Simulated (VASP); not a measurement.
The system is IrSe2.

```
CELL_PARAMETERS angstrom
0.00000 3.12178 3.12178
3.12178 0.00000 3.12178
3.12178 3.12178 0.00000
ATOMIC_POSITIONS crystal
Ir 0.00000 0.00000 0.00000
Se 0.25000 0.25000 0.25000
Se 0.75000 0.75000 0.75000
```

The cell comes from a database or a generator and needn't be the stable form of this composition.

Base run:

```yaml
Program: VASP 6.6.1
Functional: PBE
Potentials_or_basis: VASP PAW PBE potentials, release 64 (Ir, Se)
Cutoff: 520 eV
k_mesh: 5 × 5 × 5
Occupations: gaussian, width 0.05 eV
Spin: collinear spin, ferromagnetic start
Starting_moments: "[0.6, 0.0, 0.0] μB"
Fixed_moment: 1 μB
Hubbard_terms: Ir d U = 6 eV
```

Its results: pressure -3.1 GPa; site moments Ir +1.47; Se -0.11 μB.

Question: The run is repeated on the same cell with these changes: hubbard terms from Ir d U = 6 eV to Ir d U = 3 eV; further incar settings from ALGO = Normal; EDIFF = 1e-06 to ALGO = Fast; EDIFF = 1e-06; NBANDS = 22. What comes out?

Answer: Pressure -5.1 GPa; site moments Ir +0.69; Se +0.11 μB.

Caveats: the total moment is fixed, so each spin has its own Fermi level.

Run times: of two timed runs behind this (PBE+U single point; inputs of 3 atoms), the shorter took 42 s of wall time and the longer 72 s, on one MPI rank of Intel Xeon Platinum 8375C (Ice Lake). Launch command: `mpirun -np 1 vasp_std > vasp.out`. The hosts were shared, so the times are rough.
